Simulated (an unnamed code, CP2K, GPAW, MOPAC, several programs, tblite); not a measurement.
# SrTe (NiAs type) from semi-empirical methods to plane-wave DFT

SrTe (NiAs type), relaxed with r2SCAN in the unnamed code, was computed with several methods. Space group P6_3/mmc (No. 194), hexagonal; conventional cell a = 4.661 Å, c = 8.107 Å, 38.14 Å³ an atom. Sr has 6 Te at 3.37 Å; Te has 6 Sr at 3.37 Å. These are computed values for a spin-unpolarised cell that may be hypothetical; none is a measurement.

Space group P6_3/mmc (No. 194). a = 4.661 Å, b = 4.661 Å, c = 8.107 Å, α = 90.00°, β = 90.00°, γ = 120.00°
```json
{"atom": "Sr", "site": "2a", "symmetry": "-3m.", "x": "0.0000", "y": "0.0000", "z": "0.0000"}
{"atom": "Te", "site": "2c", "symmetry": "-6m2", "x": "0.3333", "y": "0.6667", "z": "0.2500"}
```

Gaps and times are for a single point on this cell; volume and bulk modulus come from each method's own relaxation or energy curve at fixed shape, which is too stiff where a cell has free coordinates or axes. Times are rough, from shared hosts (Arm Neoverse V1), and each method has its own mesh and cell size. A dagger marks a closed or tiny gap in a crystal that DFT finds insulating: a failure of the method or a wrong SCF state. A double dagger marks a value from a curve with shape and coordinates held. PM6 (MOPAC) and GFN1-xTB (tblite): levels, charges or heat of formation failed a check of plausibility, so no values are given. PM6 (MOPAC), PM7 (MOPAC), GFN1-xTB (tblite), GFN2-xTB (tblite) treat a cluster of cells at its zone centre, which samples few k points: where these miss a band edge, the gap comes out too large for that reason alone. Gaps from k meshes are read at a limited set of points (mesh, symmetry points, PBE's band edges), so each method's own least gap may be somewhat smaller. xTB and the PM methods were fitted mostly to molecules, and can miss a solid's gap by electronvolts. Minimal bases can be far off for gaps. GLLB-SC's gap includes the derivative discontinuity. d marks a direct gap, i an indirect one (no mark: not told apart).

```csv
method,kind,gap (eV),own volume (Å³/atom),bulk modulus (GPa),atoms computed,processor time
PM6 (MOPAC),semi-empirical,–,–,–,36,–
PM7 (MOPAC),semi-empirical,7.70,–,–,36,–
light PBE (260 eV and a coarse mesh),light plane-wave,1.86 i,–,–,4,2 s
GFN1-xTB (tblite),tight binding,–,–,–,36,–
GFN2-xTB (tblite),tight binding,0.00†,–,–,36,–
PBE/SZV (CP2K),small basis,1.60 d,–,–,4,–
PBE,semilocal,1.87 i,38.40,32‡,4,8.9 s
PBE/DZVP (CP2K),small basis,2.09 i,38.61‡,32‡,4,–
r2SCAN,semilocal,2.30 i,38.14,35‡,4,18 s
PBE/single zeta (GPAW),small basis,1.99 i,–,–,4,–
GLLB-SC (GPAW),model potential,3.71,–,–,4,–
```

Against r2SCAN (2.30 eV) and with closed or daggered gaps left aside, the nearest gap at the points sampled is that of PBE/DZVP (CP2K) (-0.21 eV) and the farthest that of PM7 (MOPAC) (+5.40 eV). r2SCAN is only a yardstick of convenience: semilocal gaps usually lie below measured ones, which GLLB-SC and hybrids aim to mend.

Volumes against r2SCAN's: PBE +0.7 %.

Spin-orbit coupling is left out, which matters wherever the heavy atoms make up the band edges.
